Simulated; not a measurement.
La3YO2 under compression: one row to predict

It was reached by relaxing an invented guess, and it needn't be the stable form of this composition.

Level of theory: DFT PBE, scalar-relativistic, plane waves, PAW. Settings of the last relaxation (6-atom cell): 420 eV, 6×6×6 k points, Gaussian smearing of 0.10 eV, no spin polarisation.

```
La Y O
1.0
     5.30051    0.00000    0.00000
     0.00000    5.30051    0.00000
     0.00000    0.00000    4.86707
La Y O
3 1 2
Direct
  0.50000 0.50000 0.00000
  0.00000 0.50000 0.50000
  0.50000 0.00000 0.50000
  0.00000 0.00000 0.00000
  0.50000 0.50000 0.50000
  0.00000 0.00000 0.50000
```

The cell was set to several volumes, with shape and atoms relaxed at each where symmetry leaves them free. Pressure is positive in compression, and energies count from the lowest row. No row has a gap on its mesh.

| row | V (Å³/atom) | P (GPa) | ΔE (meV/atom) |
| --- | --- | --- | --- |
| 1 | 20.056 | 11.75 | 90.1 |
| 2 | 20.739 | 8.07 | 48.1 |
| 3 | 21.423 | ? | ? |
| 4 | 22.107 | 2.29 | 5.0 |
| 5 | 22.790 | 0.00 | 0.0 |
| 6 | 23.474 | -1.98 | 4.2 |
| 7 | 24.158 | -3.66 | 16.2 |
| 8 | 25.069 | -5.52 | 42.4 |

Problem. Find B = −V·ΔP/ΔV from rows 4 and 6 and from rows 1 and 2, and from the two its slope B′ and its value B0 at zero pressure.

Solution. Rows 4 and 6 give −(22.107 + 23.474)/2 × (-1.98 − (2.29))/(23.474 − 22.107) = 71.2 GPa at a mean pressure of 0.16 GPa. Rows 1 and 2 give −(20.056 + 20.739)/2 × (8.07 − (11.75))/(20.739 − 20.056) = 109.9 GPa at a mean pressure of 9.91 GPa. So B′ = (109.9 − 71.2)/(9.91 − (0.16)) = 3.97 and B0 = 71.2 − 3.97 × (0.16) = 70.6 GPa. A third-order Birch–Murnaghan fit to all the energies gives B0 = 70.6 GPa and B′ = 4.0.

Problem. Estimate the pressure and energy of row 3.

Solution. From row 5, V0 = 22.790 × (1 + (0.00)/70.6) = 22.790 Å³/atom. Murnaghan's form P = (B0/B′)·[(V0/V)^B′ − 1] gives (70.6/3.97) × [(22.790/21.423)^3.97 − 1] = 4.95 GPa; the computed pressure is 4.95 GPa, so the estimate is off by 0.00 GPa. The work of compression from row 4, with the mean of the two pressures, gives ΔE = 5.0 + (4.95 + 2.29)/2 × (22.107 − 21.423)/160.2 × 1000 = 20.5 meV/atom (1 eV/Å³ = 160.2 GPa); the computed value is 20.4 meV/atom.

All volumes keep the k mesh of the relaxed cell. A later test with randomly moved atoms came back to the same energy, though modes that don't fit the test's cell weren't probed.

Wall-clock times with 6 atoms in the input, where recorded: PBE fixed-volume relaxation (7 runs), 28 to 37 s each; PBE cell relaxation (2 runs), 15 to 69 s each. They ran on one thread of Intel Xeon Platinum 8488C (Sapphire Rapids). Launch command: `dft run input.yaml --threads 1 --pin off --max-ram 2560MiB --backend cpu --events-out ev --progress --plain --runs-dir out`. The times give a sense of scale, and aren't a controlled comparison. The hosts were shared, and the program was a development build.
